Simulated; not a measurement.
Method: DFT PBE, scalar-relativistic, plane waves, PAW. All cells share a 420 eV cutoff and Γ-centred k meshes spaced at most about 0.3 Å⁻¹ (2π included). No spin polarisation.

All energies are static (0 K, no zero-point motion).

Two relaxed structures of WBr4F2:

1.

```xyz
7
Lattice="-3.8739 3.8739 4.2344 3.8739 -3.8739 4.2344 3.8739 3.8739 -4.2344" Properties=species:S:1:pos:R:3 pbc="T T T"
W     0.0000    0.0000    0.0000
Br    2.1313   -2.1313    4.2344
Br   -2.1313    2.1313    4.2344
Br    2.1313    2.1313    4.2344
Br    1.7425    1.7425    0.0000
F     0.0000    0.0000    6.5976
F     0.0000    0.0000    1.8713
```

2.

```xyz
7
Lattice="6.7041 0.0000 0.0000 3.2006 6.3160 0.0000 3.0388 2.2915 6.0672" Properties=species:S:1:pos:R:3 pbc="T T T"
W     6.2151    8.5580    5.9924
Br    4.2902    3.9217    4.7161
Br    8.6186    4.7452    1.3970
Br    7.4773    6.7146    5.0064
Br    7.9709    2.1519    4.2880
F     5.7949    1.3834    0.7702
F     4.4725    6.4020    1.2856
```

Problem. Which form is favoured at zero pressure, and by what margin per atom?

Solution. Cell 1 is lower, by 14 meV/atom. Cell 1 has space group I4/mmm (No. 139), 36.3 Å³/atom and a gap of 0.87 eV on its mesh; cell 2 has space group P1 (No. 1), 36.7 Å³/atom and a gap of 1.58 eV. Counting Br or F atoms around W (for each partner element, those within 1.25 times its shortest distance or 1.15 times the sum of covalent radii, where it is the nearest in units of that sum or under 1.3), cell 1 and cell 2 both have W 6. Both come from invented guesses.

Weakly bound directions are ill-defined at this level, which has no dispersion term (I4/mmm, P1), and this can change margins and order among such cells. Spin–orbit coupling, which can matter for W, is left out. Kohn–Sham gaps at this level usually fall short of measured ones. Cells relaxed within their symmetry can be saddle points.
